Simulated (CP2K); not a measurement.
Crystal: PtS.

```
CELL_PARAMETERS angstrom
3.77249 0.00000 0.00000
1.88624 3.26707 0.00000
1.88624 1.08902 3.08022
ATOMIC_POSITIONS crystal
Pt 0.50000 0.50000 0.50000
S 0.00000 0.00000 0.00000
```

The cell comes from a database or a generator and needn't be the stable form of this composition.

Base run:

| Item | Value |
| --- | --- |
| Program | CP2K 2026.2 |
| Functional | LDA |
| Potentials or basis | POTENTIAL_UZH Pt GTH-PBE-q18, S GTH-PBE-q6; TZVP-MOLOPT-PBE-GTH basis |
| Density cutoff | 9184 eV |
| k mesh | 9 × 9 × 9 |
| Occupations | fermi-dirac, width 0.05 eV |
| Spin | no spin polarisation |

Its results: band gap on the k mesh none (metal or under the smearing width); pressure -23.4 GPa.

Q: The run is repeated on the same cell with these changes: functional from LDA to rev-vdW-DF2. What comes out?

A: Band gap on the k mesh none (metal or under the smearing width); pressure -17.0 GPa.

Caveats: the potentials were made for another functional, which shifts forces and pressure; the basis of atomic orbitals isn't converged, which shifts pressures, moduli and gaps; spin-orbit coupling is left out, which moves the levels of the heavy elements (some runs).

Wall times with 2 atoms in the input: LDA band structure, 30 s; rev-vdW-DF2 single point, 33 s. They ran on one thread of Arm Neoverse V1. Launch command of the longer: `OMP_NUM_THREADS=1 cp2k.psmp -i pts_scf.inp -o pts_scf.out`. The times give a sense of scale, and aren't a controlled comparison. The hosts were shared with other jobs.
